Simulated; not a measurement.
The elements of this relaxed trial crystal are hidden behind letters.

```
lattice vectors (Å)
   5.6831    0.0000    0.0000
   0.0000    5.6831    0.0000
   0.0000    0.0000    5.6831
fractional positions
X 0.0000 0.0000 0.0000
Z 0.5000 0.0000 0.5000
Z 0.0000 0.5000 0.5000
Z 0.5000 0.5000 0.0000
Q 0.5000 0.5000 0.5000
Q 0.0000 0.5000 0.0000
Q 0.5000 0.0000 0.0000
Q 0.0000 0.0000 0.5000
```

These are results of DFT PBE, scalar-relativistic, plane waves, PAW, not measurements. Cutoff 420 eV, Γ-centred 8×8×8 mesh (8-atom cell), Gaussian smearing of 0.10 eV, no spin polarisation.

```
Space group                              : Pm-3m (No. 221)
Conventional cell                        : a = 5.683 Å
Volume per atom                          : 22.94 Å³
Density                                  : 6.47 g/cm³
Formation energy                         : −0.06 eV/atom
Gap on the 8×8×8 mesh of the 8-atom cell : 0 eV (a metal)
```

Energies are uncorrected and count from the elements' standard states at the same level.

Q: X is an s-block element of period 2, Z is a d-block element of period 4 and Q is a p-block element of period 5. Which elements are they?

A: X = Be, Z = Zn, Q = Te, so the formula is BeZn3Te4. Density times volume gives a mean mass of 6.47 × 22.94/1.6605 = 89.4 u per atom, and this set has 89.4 u. Be has 6 Te at 2.84 Å; Zn has 6 Te at 2.84 Å; around Te on a site of symmetry m-3m lie 6 Zn at 2.84 Å; 1 more site not described. Other sets within the hints have nearly the same mass, so mass alone doesn't settle it; this one was computed.

Spin–orbit coupling, which can matter for Te, is left out. A structure relaxed within its symmetry needn't be a true minimum. Another cell of BeZn3Te4 relaxed alike, in P-4m2, lies 0.36 eV/atom lower, so this cell isn't the stable form at this level.

Wall times with 8 atoms in the input, where recorded: PBE single point, 6.7 s; PBE cell relaxation (2 runs), 2.2 to 3.1 min each. They ran on one thread of Arm Neoverse V2. Launch command: `dft run input.yaml --threads 1 --pin off --max-ram 2560MiB --backend cpu --events-out ev --progress --plain --runs-dir out`. This isn't a like-for-like benchmark. The hosts were shared, and the program was a development build.
